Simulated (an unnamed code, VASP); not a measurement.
## H4CO: VASP beside the unnamed code

```
C O H
1.0
     7.61856    0.00000    0.00000
     0.00000    7.61856    0.00000
     0.00000    0.00000    7.61856
C O H
6 6 24
Cartesian
  2.3361 7.0142 3.9964
  5.2928 4.4392 4.2121
  2.1963 2.7382 5.9806
  0.1324 2.1583 1.5001
  3.6528 5.6629 0.6311
  6.1136 0.7324 6.0115
  2.2260 6.0307 5.0373
  4.7400 3.5876 3.2088
  2.2824 1.4284 6.5418
  -1.1988 1.8074 1.9527
  2.9890 4.6590 1.3751
  5.2071 0.7766 7.1399
  3.2472 7.5909 4.2019
  1.4920 5.4392 4.8045
  2.4213 6.5375 3.0083
  1.4866 7.7171 4.0021
  4.4562 4.9773 4.6778
  5.4430 3.0079 2.8121
  5.8093 3.8622 4.9986
  6.0043 5.1716 3.7887
  1.1304 2.9334 5.7847
  3.2284 1.2520 6.7236
  2.5609 3.5108 6.6767
  2.7413 2.8179 5.0245
  0.6928 2.5439 2.3680
  -1.6999 1.5211 1.1509
  0.6598 1.2853 1.0902
  0.1053 2.9459 0.7257
  2.9823 5.9978 -0.1714
  3.6278 4.2818 2.0309
  3.9089 6.5406 1.2618
  4.5853 5.2844 0.1612
  5.9852 1.6686 5.4577
  5.0524 -0.1417 7.4217
  7.1611 0.6402 6.3407
  5.8641 -0.0987 5.3335
```

Alike in both runs: functional PBE; dispersion D3(BJ); k mesh 1 × 1 × 1; occupations fermi-dirac, width 0.05 eV; no spin polarisation.

The unnamed code relaxed the structure, and its values are those at the end. VASP's run is a single point on that final structure, the one shown.

```csv
,VASP,unnamed code
version,VASP 6.6.1,unnamed code
potentials or method,"VASP PAW PBE potentials, release 64 (C, O, H)","scalar-relativistic, plane waves, PAW"
plane-wave cutoff (eV),520,420
valence electrons in the cell,84,84
```

```tsv
	VASP	unnamed code	unnamed code less VASP
gap on the k mesh at the Fermi level (eV)	4.31	4.32	+0.013
rms of the force components (eV/Å)	0.056	0.054	-0.0020
dispersion energy (meV/atom)	-30.6	-30.6	0.00
```

The unnamed code warned: «xc_potential_rough_in_thin_density».

PBE gaps usually lie below the measured ones, often by a third to a half.

How long it took:

|  | VASP | unnamed code |
| --- | --- | --- |
| wall time | not given | 43 s |
| run on | 1 core | 1 thread |
| processor | Intel Xeon Platinum 8488C (Sapphire Rapids) | Arm Neoverse V2 |
| launch command | `mpirun -np 1 vasp_gam > vasp.out` | `dft run input.yaml --threads 1 --pin off --max-ram 3072MiB --backend cpu --events-out ev --progress --plain --runs-dir out` |

Each run was timed once on a host shared with other jobs, which can slow it. The unnamed code's time covers its whole relaxation, of 15 steps. The unnamed code was a development build.
